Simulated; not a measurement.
A free-standing honeycomb monolayer of GaSb, relaxed with r2SCAN: 3 runs in a PAW code, each a construction of maximally localised Wannier functions. In-plane lattice: a = 4.326 Å, b = 4.326 Å, γ = 120.0°; thickness between the outer nuclei 0.65 Å. Around Ga lie 3 Sb at 2.58 Å; around Sb lie 3 Ga at 2.58 Å. (Calculated; non-magnetic; the phase may be known or hypothetical.)

```
Ga Sb
1.0
     4.32610    0.00000    0.00000
    -2.16305    3.74651    0.00000
     0.00000    0.00000   24.60000
Ga Sb
1 1
Direct
  0.33333 0.66667 0.32022
  0.66667 0.33333 0.34645
```
Periodic in the plane only; c spans the vacuum.

Windows count from the top of the filled bands; a dash means that no such window was set (without an outer window there is no disentanglement).

```csv
functional,SCF mesh,trial orbitals,functions,mesh,window (eV),frozen (eV),Ω total (Å²),Ω invariant (Å²),largest spread (Å²),least projectability,"interpolation miss of the model's filled bands (eV, to the nearest computed level)"
PBE,6×6×1,"Sb s, Sb p",4,6×6×1,–,–,10.99,9.77,3.41,0.61,0.163
r2SCAN,6×6×1,"Sb s, Sb p",4,6×6×1,–,–,10.65,9.49,3.32,0.63,0.131
PBE+SOC,6×6×1,"Sb s, Sb p",8,6×6×1,–,–,22.03,19.55,3.41,0.60,–
```

Only the levels marked +SOC include spin-orbit coupling.

Cost: 3 timed runs behind this (inputs of 2 atoms) took 7.6 to 37 s of wall time each, on 4 threads of Arm Neoverse V1. Launch command: `dft run input.yaml --threads 4 --pin off --max-ram 5529MiB --backend cpu --events-out ev --progress --plain --runs-dir out`. The hosts were shared, and the program was a development build.
